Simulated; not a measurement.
Method: DFT PBE, scalar-relativistic, plane waves, PAW. All cells share a 420 eV cutoff and Γ-centred k meshes spaced about 0.3 Å⁻¹ or finer (0.25 for metals, 2π included). No spin polarisation.

Temperature and zero-point effects are left out.

Two relaxed structures of Si7P:

A.

Space group P-6m2 (No. 187). a = 7.579 Å, b = 7.579 Å, c = 6.554 Å, α = 90.00°, β = 90.00°, γ = 120.00°
| atom | site | symmetry | x | y | z |
| --- | --- | --- | --- | --- | --- |
| Si | 6n | .m. | 0.5011 | 0.4989 | 0.8171 |
| Si | 2i | 3m. | 0.6667 | 0.3333 | 0.6838 |
| Si | 6n | .m. | 0.6646 | 0.8323 | 0.3195 |
| P | 2g | 3m. | 0.0000 | 0.0000 | 0.2172 |

B.

Space group R-3m:H (No. 166). a = 7.603 Å, b = 7.603 Å, c = 19.422 Å, α = 90.00°, β = 90.00°, γ = 120.00°
```tsv
atom	site	symmetry	x	y	z
Si	6c	3m	0.6667	0.3333	0.7718
Si	18h	.m	0.5006	0.4994	0.9384
Si	18h	.m	0.1655	0.3309	0.8935
P	6c	3m	0.0000	0.0000	0.9294
```

Question: Which would you expect to be lower, and how large is the difference?

Answer: B is lower, by 18 meV/atom. A has Si and P ordered on lonsdaleite sites, space group P-6m2 (No. 187), 20.4 Å³/atom and no gap on its mesh; B has Si and P ordered on diamond sites, space group R-3m (No. 166), 20.3 Å³/atom and no gap. A and B both hold Si–Si bonds in all directions. Even the lower one lies +0.03 eV/atom against the reference forms of the elements (uncorrected), so neither is stable at this level. In A, around Si on a site of symmetry m lie 4 Si at 2.34–2.40 Å; Si on a site of symmetry 3m has 4 Si at 2.34–2.41 Å; around P lie 3 Si at 2.30 Å and 1 P at 2.85 Å; 1 more site not described. In B, Si on a site of symmetry 3m is surrounded by 4 Si at 2.34–2.39 Å; around Si on a site of symmetry m lie 4 Si at 2.34–2.39 Å; P has 3 Si at 2.29 Å and 1 P at 2.74 Å; 1 more site not described. Both come from trial cells of a structure search, whose lowest cell (P-3m1, 21.3 Å³/atom) lies 34 meV/atom below the lower of the two.

For metals, differences of a few meV/atom aren't resolved. Cells relaxed within their symmetry can be saddle points. Some types were kept out of the candidates beforehand, so the set may lack a known form.

Time and hardware: 3 of the runs behind this (PBE cell relaxation; inputs of 16 atoms) took 43 s to 3.3 min of wall time each, on one thread of Intel Xeon Platinum 8488C (Sapphire Rapids). Launch command: `dft run input.yaml --threads 1 --pin off --max-ram 2560MiB --backend cpu --events-out ev --progress --plain --runs-dir out`. The hosts were shared, so the times are rough. The program was a development build.
